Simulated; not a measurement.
Level of theory: DFT PBE, scalar-relativistic, plane waves, PAW. Plane waves to 420 eV, an 8×8×4 mesh through Γ for the 8-atom cell and 0.02 eV Gaussian smearing; no spin polarisation.

Formation energies are uncorrected and refer to the elements' standard structures at the same level (N₂ as a molecule).

Task: Suggest a trial structure for a tetragonal semiconductor made of Ga, In and N, with a gap near 0.7 eV, a formation energy near −0.26 eV/atom and a density near 6.19 g/cm³, in a cell of 8 atoms. Its symmetry should be P-4m2 (No. 115).

Result: InGa3N4, space group P-4m2 (No. 115). In is surrounded by 4 N at 2.15 Å; Ga on a site of symmetry 2mm has 4 N at 1.98–1.99 Å; around Ga on a site of symmetry -4m2 lie 4 N at 1.98 Å; N on its first site is surrounded by 2 Ga at 1.98 Å and 2 In at 2.15 Å; 1 more site not described.

```cif
data_structure
_symmetry_space_group_name_H-M 'P-4m2'
_symmetry_Int_Tables_number 115
_cell_length_a 3.2941
_cell_length_b 3.2941
_cell_length_c 9.3975
_cell_angle_alpha 90.000
_cell_angle_beta 90.000
_cell_angle_gamma 90.000
_cell_volume 101.97
loop_
_atom_site_label
_atom_site_type_symbol
_atom_site_symmetry_multiplicity
_atom_site_Wyckoff_symbol
_atom_site_fract_x
_atom_site_fract_y
_atom_site_fract_z
_atom_site_occupancy
In1 In 1 a 0.00000 0.00000 0.00000 1
Ga1 Ga 2 f 0.50000 0.50000 0.26405 1
Ga2 Ga 1 d 0.00000 0.00000 0.50000 1
N1 N 2 g 0.50000 0.00000 0.14743 1
N2 N 2 g 0.00000 0.50000 0.38215 1
```

The volume per atom is 12.75 Å³ and the density is 6.19 g/cm³. The formation energy is −0.262 eV/atom. The gap on the 8×8×4 mesh of the 8-atom cell is 0.74 eV.

The structure comes from a generated guess, relaxed at this level; another structure or a mixture of phases may lie lower. Other answers may fit too; this one was computed.

Kohn–Sham gaps at this level usually fall short of measured ones. A later test with randomly moved atoms came back to the same energy, though modes that don't fit the test's cell weren't probed.

Wall times with 8 atoms in the input, where recorded: PBE single point, 1.2 s; PBE cell relaxation, 6 s. They ran on 4 threads of Intel Xeon 6975P-C (Granite Rapids). Launch command: `dft run input.yaml --threads 4 --pin off --max-ram 8192MiB --backend cpu --events-out ev --progress --plain --runs-dir out`. The times give a sense of scale, and aren't a controlled comparison. The hosts were shared with other jobs. The program was a development build.
